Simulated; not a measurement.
What a change of settings does to a run on CsBr

The cell was built from the rocksalt type and relaxed in the same program, and has space group Fm-3m; it needn't be a known or the stable phase.

First run: DFT, r2SCAN, PAW with the program's default frozen-core files, scalar-relativistic.

Command: `dft run input.yaml --threads 1 --pin off --max-ram 2048MiB --backend cpu --events-out ev --progress --plain --runs-dir out` The run took about 15 s on 1 thread of a shared machine.

```yaml
crystal:
  lattice:
    - [0.0, 3.6921558732, 3.6921558732]
    - [3.6921558732, 0.0, 3.6921558732]
    - [3.6921558732, 3.6921558732, 0.0]
  atoms:
    - { symbol: Cs, position: [0.0, 0.0, 0.0] }
    - { symbol: Br, position: [0.5, 0.5, 0.5] }
kpoints:
  mp_grid: { grid: [10, 10, 10] }
  band_path:
    path:
      - [0.0, 0.0, 0.0]
      - [0.5, 0.0, 0.5]
      - [0.625, 0.25, 0.625]
      - [0.375, 0.375, 0.75]
      - [0.0, 0.0, 0.0]
      - [0.5, 0.5, 0.5]
      - [0.5, 0.25, 0.75]
      - [0.5, 0.0, 0.5]
    npoints: 5
scf:
  occupations: { method: fermi_dirac, width: 0.03 }
hamiltonian:
  xc: r2scan
  pseudopotentials: { kind: paw }
output:
  forces: true
  stress: true
  eigenvalues: true
  efg: { contact_densities: true }
```

Result: converged; pressure -0.31 GPa; gap on the k mesh 4.84 eV; 6 SCF iterations.

Spin–orbit coupling is left out, though it moves levels of the heavy atoms by tenths of an eV or more.

A second input differs as follows:

```diff
@@ -1,7 +1,7 @@
 crystal:
   lattice:
-    - [0.0, 3.6921558732, 3.6921558732]
-    - [3.6921558732, 0.0, 3.6921558732]
-    - [3.6921558732, 3.6921558732, 0.0]
+    - [0.0, 6.97716332, 6.97716332]
+    - [6.97716332, 0.0, 6.97716332]
+    - [6.97716332, 6.97716332, 0.0]
   atoms:
     - { symbol: Cs, position: [0.0, 0.0, 0.0] }
@@ -22,4 +22,5 @@
 scf:
   occupations: { method: fermi_dirac, width: 0.03 }
+  max_iter: 100
 hamiltonian:
   xc: r2scan
```

Problem. What is wrong with it, and what does the program do?

Solution. The fault is a lattice typed in bohr. The run converged; pressure -0.29 GPa; gap on the k mesh 2.29 eV; 8 SCF iterations. The numbers describe a strongly squeezed or stretched cell, not the crystal at ambient pressure. The log ends:
```
       -0.000000      -0.000000      -0.286345
  P = ⅓ Tr σ = -0.2863 GPa (-2.863 kbar)
--- PAW observables at the nuclei: V_zz in 10²¹ V/m², potentials from the cell's mean, atoms counted from 1 ---
  atom   1  Cs V_zz =    +0.000000   η = 0.0000   by run symmetry: forbidden
            electrostatic potential = -9360.026841 V   contact ρ = 1899480.503890 e/Å³
  atom   2  Br V_zz =    -0.000000   η = 0.0000   by run symmetry: forbidden
            electrostatic potential = -4900.617116 V   contact ρ = 292996.090163 e/Å³
--- Band table (eV; the first three rows and the last of 47) ---
  k-point 0: bands = ["-28.0860", "-14.8377", "-14.4632", "-14.4632", "-14.4632", "-2.7019", "-2.7019", "-2.7019", "-0.4149", "0.8771", "0.8771", "0.8771"]
  k-point 1: bands = ["-28.0860", "-14.8377", "-14.4632", "-14.4632", "-14.4632", "-2.7025", "-2.7020", "-2.7020", "-0.3949", "0.8721", "0.8823", "0.8823"]
  k-point 2: bands = ["-28.0860", "-14.8377", "-14.4632", "-14.4632", "-14.4632", "-2.7042", "-2.7022", "-2.7022", "-0.3382", "0.8599", "0.8942", "0.8942"]
  k-point 46: bands = ["-28.0860", "-14.8377", "-14.4632", "-14.4632", "-14.4632", "-2.7058", "-2.7049", "-2.7044", "-0.0608", "0.8108", "0.8532", "0.8537"]
```
